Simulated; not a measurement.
The calculation used DFT PBE, scalar-relativistic, plane waves, PAW. Settings: cutoff 420 eV, Γ-centred meshes spaced at most about 0.3 Å⁻¹, and about 0.25 Å⁻¹ or finer for metals (2π included), Gaussian smearing. No spin polarisation.

Temperature and zero-point effects are left out.

Compare these two cells of Be₂ZnTe₂Se, each relaxed at this level.

A.

```cif
data_structure
_symmetry_space_group_name_H-M 'P-4m2'
_symmetry_Int_Tables_number 115
_cell_length_a 3.5977
_cell_length_b 3.5977
_cell_length_c 11.9378
_cell_angle_alpha 90.000
_cell_angle_beta 90.000
_cell_angle_gamma 90.000
_cell_volume 154.52
loop_
_atom_site_label
_atom_site_type_symbol
_atom_site_symmetry_multiplicity
_atom_site_Wyckoff_symbol
_atom_site_fract_x
_atom_site_fract_y
_atom_site_fract_z
_atom_site_occupancy
Be1 Be 2 g 0.50000 0.00000 0.56804 1
Zn1 Zn 1 b 0.50000 0.50000 0.00000 1
Te1 Te 2 g 0.50000 0.00000 0.36430 1
Se1 Se 1 a 0.00000 0.00000 0.00000 1
```

B.

```cif
data_structure
_symmetry_space_group_name_H-M 'Cmmm'
_symmetry_Int_Tables_number 65
_cell_length_a 6.2096
_cell_length_b 13.0711
_cell_length_c 3.3386
_cell_angle_alpha 90.000
_cell_angle_beta 90.000
_cell_angle_gamma 90.000
_cell_volume 270.99
loop_
_atom_site_label
_atom_site_type_symbol
_atom_site_symmetry_multiplicity
_atom_site_Wyckoff_symbol
_atom_site_fract_x
_atom_site_fract_y
_atom_site_fract_z
_atom_site_occupancy
Be1 Be 4 i 0.00000 0.37987 0.00000 1
Zn1 Zn 2 a 0.00000 0.00000 0.00000 1
Te1 Te 4 f 0.75000 0.25000 0.50000 1
Se1 Se 2 c 0.50000 0.00000 0.50000 1
```

Question: Which form is favoured at zero pressure, and by what margin per atom?

Answer: A is lower, by 0.31 eV/atom. A has space group P-4m2 (No. 115), 25.8 Å³/atom and no gap on its mesh; B has space group Cmmm (No. 65), 22.6 Å³/atom and no gap. Counting Se or Te atoms around Be and Zn (for each partner element, those within 1.25 times its shortest distance or 1.15 times the sum of covalent radii, where it is the nearest in units of that sum or under 1.3; a plus sign parts groups by distance over the sum of covalent radii; the shortest distance is added where it exceeds 1.18 times the sum of covalent radii), A has Be 5, Zn 4 and B has Be 2+4, Zn 4 from 3.5 Å. In A, Be has 1 Te at 2.43 Å, 4 Te at 2.67 Å and 4 Be at 3.02 Å; around Zn lie 4 Se at 2.54 Å; Te has 1 Be at 2.43 Å and 4 Be at 2.67 Å; around Se lie 4 Zn at 2.54 Å. In B, around Be lie 2 Se at 2.29 Å, 4 Te at 2.84 Å, 1 Be at 3.14 Å, 2 Be at 3.34 Å and 2 Zn at 3.48 Å; Zn has 2 Zn at 3.34 Å, 4 Be at 3.48 Å and 4 Se at 3.53 Å; Te is surrounded by 4 Be at 2.84 Å, 2 Te at 3.10 Å, 2 Te at 3.34 Å and 2 Se at 3.62 Å; around Se lie 4 Be at 2.29 Å, 2 Se at 3.34 Å, 4 Zn at 3.53 Å and 4 Te at 3.62 Å. Both come from invented guesses. The lowest form computed isn't among them: it has space group I4/mmm (No. 139), 24.3 Å³/atom and lies 210 meV/atom below the best shown.

Weakly bound directions are ill-defined at this level, which has no dispersion term (P-4m2), and this can change margins and order among such cells. Spin–orbit coupling, which can matter for Te, is left out. Cells relaxed within their symmetry can be saddle points. Some candidate types were left out of the draw beforehand, so a known form may be missing.
